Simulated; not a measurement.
Level of theory: DFT PBE, scalar-relativistic, plane waves, PAW. All cells share a 420 eV cutoff and Γ-centred k meshes spaced at most about 0.3 Å⁻¹ (about 0.25 or finer for metals, 2π included). No spin polarisation.

These are static total energies at zero pressure.

Compare these two cells of Hf₂Bi₂O, each relaxed at this level.

A. Space group P-3m1 (No. 164), trigonal, a = 3.478 Å, c = 10.837 Å. Around Hf lie 3 O at 2.31 Å, 3 Hf at 3.03 Å, 3 Bi at 3.11 Å and 6 Hf at 3.48 Å; Bi has 3 Hf at 3.11 Å and 6 Bi at 3.48 Å; around O lie 6 Hf at 2.31 Å.

B. Space group P4/mmm (No. 123), tetragonal, a = 3.783 Å, c = 7.685 Å. Hf has 1 O at 2.01 Å, 8 Bi at 3.24–3.35 Å and 5 Hf at 3.66–3.78 Å; Bi on its first site has 4 O at 2.67 Å, 8 Hf at 3.35 Å and 6 Bi at 3.78–3.84 Å; Bi on its second site is surrounded by 8 Hf at 3.24 Å and 6 Bi at 3.78–3.84 Å; O is surrounded by 2 Hf at 2.01 Å and 4 Bi at 2.67 Å.

Question: Which would you expect to be lower, and how large is the difference?

Answer: A is lower, by 0.37 eV/atom. A has space group P-3m1 (No. 164), 22.7 Å³/atom and no gap on its mesh; B has space group P4/mmm (No. 123), 22.0 Å³/atom and no gap. Counting Bi or Hf atoms around O (for each partner element, those within 1.25 times its shortest distance or 1.15 times the sum of covalent radii, where it is the nearest in units of that sum or under 1.3; a plus sign parts groups by distance over the sum of covalent radii), A has O 6 and B has O 2+4. Both come from invented guesses.

These runs have no spin–orbit coupling, which can matter for Bi and Hf. Cells relaxed within their symmetry can be saddle points.
